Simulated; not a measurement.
# Two states of MnNi$_{2}$Sn

```
Sn Mn Ni
1.0
     4.40786    0.00000    0.00000
    -2.20727   -3.80712    0.00000
     0.00000    0.00000   19.67625
Sn Mn Ni
1 1 2
Direct
  0.64001 0.39917 0.46809
  0.29698 0.68865 0.56801
  0.28803 0.75001 0.43199
  0.93499 0.02088 0.52280
```

Method: r2SCAN, with U_eff = 5.09 eV on Mn d, U_eff = 6.17 eV on Ni d (all-electron-ortho-atomic projectors), dipole correction along c; PAW, plane waves to 500 eV, 5×5×1 (shifted by 0.5, 0.5, 0 steps) mesh, fermi-dirac occupations (width 0.0733 eV), atoms fixed.

State A: Mn2 up, Ni3 down, Ni4 up (collinear spin). State B: Mn2 up, Ni3 up, Ni4 up (collinear spin).

Which state is lower, and how do they differ?

State B is lower by 4.2 meV an atom at zero smearing. So small a gap isn't resolved on this mesh where a state is a metal.

```csv
state,free energy (meV/atom),largest moment in a small sphere (μB),net moment (μB/cell),gap on mesh (eV),pressure (GPa),largest force (eV/Å)
A,4.6,4.62,5.13,metal,-0.1,0.89
B,0.0,4.62,7.23,metal,-0.1,0.89
```

Origin: a slab in vacuum, so it need not be a known compound. Caveats: the exchange-correlation potential is rough where the density is thin; the k mesh is coarse if the cell is a metal; stress is the mean over slab and vacuum.

Run times: of two timed runs behind this (inputs of 4 atoms), the shorter took 4.7 min of wall time and the longer 4.9 min, on one thread (processor not recorded). The program was a development build.
